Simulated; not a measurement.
Two-dimensional CdI$_{2}$ (1H layer)

A guessed layer is relaxed in its plane on PAW files, symmetry kept. The start:

```yaml
crystal:
  lattice:
    - [3.67900, 0.00000, 0.00000]
    - [-1.83950, 3.18611, 0.00000]
    - [0.00000, 0.00000, 22.00000]
  atoms:
    - { symbol: Cd, position: [0.00000, 0.00000, 0.50000] }
    - { symbol: I, position: [0.33333, 0.66667, 0.58233] }
    - { symbol: I, position: [0.33333, 0.66667, 0.41767] }
```

Level of theory: DFT with PBEsol, scalar-relativistic, in the program; a Γ-centred 10×10×1 k mesh, Fermi–Dirac smearing of 0.03 eV, no spin polarisation. LAPW: all electrons, basis error target 1 meV/atom; PAW: frozen-core files, cutoff 420 eV.

The relaxation takes a 11×11×1 mesh and no images along the normal. Single points take 16 Å of vacuum and a dipole correction. Whether the layer is stable against distortions or other structures wasn't tested.

Spin–orbit coupling is left out, which matters for the heavy atoms. The PAW files were made under PBE.

Question: What geometry does it relax to?

Answer: a = 4.098 Å, 3.735 Å between the outer atoms, shortest distance 3.014 Å. LAPW, relaxing on from there, ends at a = 4.098 Å. The cell:
```yaml
crystal:
  lattice:
    - [4.09793, 0.00000, 0.00000]
    - [-2.04897, 3.54891, 0.00000]
    - [0.00000, 0.00000, 19.73480]
  atoms:
    - { symbol: Cd, position: [0.00000, 0.00000, 0.50000] }
    - { symbol: I, position: [0.33333, 0.66667, 0.59463] }
    - { symbol: I, position: [0.33333, 0.66667, 0.40537] }
```

Question: What are its gap and its levels against the vacuum?

Answer: LAPW: gap 1.83 eV, valence top 6.04 eV below the vacuum level. PAW: gap 1.83 eV, valence top 6.05 eV below the vacuum level.

Question: How does its energy compare with the elements (Cd hcp, I solid I2)?

Answer: It lies at -0.419 eV/atom by LAPW and -0.421 eV/atom by PAW. The functional lacks long-range dispersion, which matters for the layered or molecular reference states.

Question: Both vectors of the plane are scaled by 1.03, heights and fractions held. What does LAPW give?

Answer: The energy rises by 14.2 meV/atom, the mean stress in the plane is -1.5 N/m (positive in compression), and the sheet is: gap 1.91 eV, valence top 6.26 eV below the vacuum level. Read as harmonic, ΔE/(A·ε²) = C11 + C12 ≈ 52 N/m with the atoms clamped, a rough figure, since a strain of this size isn't harmonic.

Question: What changes if relativity is switched off, at the same positions?

Answer: LAPW then gives: gap 2.24 eV, valence top 6.14 eV below the vacuum level.

Question: Both vectors of the plane are scaled by 0.97, heights and fractions held. What does LAPW give?

Answer: The energy rises by 17.8 meV/atom, the mean stress in the plane is 2.1 N/m (positive in compression), and the sheet is: gap 1.69 eV, valence top 5.79 eV below the vacuum level. Read as harmonic, ΔE/(A·ε²) = C11 + C12 ≈ 65 N/m with the atoms clamped, a rough figure, since a strain of this size isn't harmonic.

Time and hardware: 9 timed runs behind this (inputs of 3 atoms) took 19 to 80 s of wall time each (median 53 s), on 2 threads of Intel Xeon Platinum 8488C (Sapphire Rapids). Launch command: `dft run input.yaml --threads 2 --pin off --max-ram 4096MiB --backend cpu --events-out ev --progress --plain --runs-dir out`. The hosts were shared, so the times are rough. The program was a development build.
